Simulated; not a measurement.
**What a trial cell of ZrTa₃ relaxes into**

Theory: DFT PBE, scalar-relativistic, plane waves, PAW. Cutoff 420 eV, Γ-centred k mesh, Gaussian smearing, no spin polarisation in the final step.

The start puts ZrTa₃ on the Na3As structure type (P6_3/mmc, No. 194), with Zr in place of As, Ta in place of Na, at a guessed volume.

```
CELL_PARAMETERS angstrom
4.66292 0.00000 0.00000
-2.33146 4.03821 0.00000
0.00000 0.00000 8.14624
ATOMIC_POSITIONS crystal
Zr 0.33333 0.66667 0.25000
Zr 0.66667 0.33333 0.75000
Ta 0.00000 0.00000 0.25000
Ta 0.00000 0.00000 0.75000
Ta 0.33333 0.66667 0.58330
Ta 0.66667 0.33333 0.08330
Ta 0.33333 0.66667 0.91670
Ta 0.66667 0.33333 0.41670
```

Cell and atoms relax at zero pressure; the relaxation can't lower the symmetry of the start. After a coarse first stage the cell is made exact in the group found at 0.06 Å.

Formation energies are uncorrected and refer to the elements' standard structures at the same level.

Q: Which crystal results?

A: It keeps P6_3/mmc (No. 194). The result has the Na3As structure. Conventional cell: a = 4.837 Å, c = 8.137 Å. Zr has 5 Ta at 2.73–2.79 Å and 6 Ta at 3.09 Å; around Ta on Wyckoff site b (2 atoms of the primitive cell) lie 3 Zr at 2.79 Å and 6 Ta at 3.09 Å; Ta on Wyckoff site f (4 atoms of the primitive cell) has 1 Ta at 2.67 Å, 1 Zr at 2.73 Å, 3 Zr at 3.09 Å and 6 Ta at 3.09–3.12 Å.

```
Zr Ta
1.0
     4.83675    0.00000    0.00000
    -2.41837    4.18875    0.00000
     0.00000    0.00000    8.13668
Zr Ta
2 6
Direct
  0.33333 0.66667 0.25000
  0.66667 0.33333 0.75000
  0.00000 0.00000 0.25000
  0.00000 0.00000 0.75000
  0.33333 0.66667 0.58601
  0.66667 0.33333 0.08601
  0.33333 0.66667 0.91399
  0.66667 0.33333 0.41399
```

Q: What are its volume, energy, density and gap?

A: The volume per atom is 20.61 Å³. The density is 12.77 g/cm³. The energy over the elements is 0.61 eV/atom. The gap on the 12×12×6 mesh is 0 eV (a metal).

The final run used a 12×12×6 mesh on its 8-atom cell and 0.10 eV smearing. The k mesh leaves about 4 meV/atom of noise in metals. Spin–orbit coupling is left out. Symmetry constrained the relaxation, so the result can be a saddle point.

Cost: 3 runs of about 5 core-minutes in all, on Arm Neoverse V1 (shared hosts).